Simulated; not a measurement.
# KScSeS2: reading a single point

```
CELL_PARAMETERS angstrom
4.23944 -0.00471 -0.01319
-2.12380 3.67276 0.03307
-0.02233 -2.38884 8.03019
ATOMIC_POSITIONS crystal
K 0.99682 0.00392 0.98490
Sc 0.53290 0.98833 0.51223
S 0.24593 0.47992 0.69540
S 0.75684 0.51858 0.30128
Se 0.27753 0.27059 0.34819
```

Level: r2SCAN, no spin polarisation; 500 eV; 5×5×3 (shifted by 0, 0.5, 0.5 steps) mesh; fermi-dirac occupations (width 0.01 eV); the program, fixed geometry.

**Band edges.** Within 0.7 eV of the edges, the states project mainly on S p (38 %), Se p (28 %) and Sc d (25 %) below the gap and on Sc d (72 %) above it.
**Forces.** The largest is on S4: 10.53 eV/Å, components (8.09, 6.36, -2.22). It makes 176° with the line to a nearest neighbour, Se5 at 1.86 Å, pointing away from it.
**Electronic structure.** The gap on the k mesh is 0.66 eV; the mesh may miss the band edges, so the true gap of this level can be smaller.
**Stress.** The pressure is 11.8 GPa (compression positive), so with the atoms held at these fractions the cell would first expand; the forces are large, so a full relaxation may end otherwise. The principal stresses -0.8, 2.9, 33.4 GPa differ, so its shape would change too.

Origin: a cell with a point defect, so it need not be a known compound. Caveats: an odd or shifted mesh can miss the band edges, so this level's true gap may be smaller; atoms or cell far from equilibrium.

Timing: the run behind this (5 atoms in its input) took 39 s of wall time on 2 threads (processor not recorded). The program was a development build.
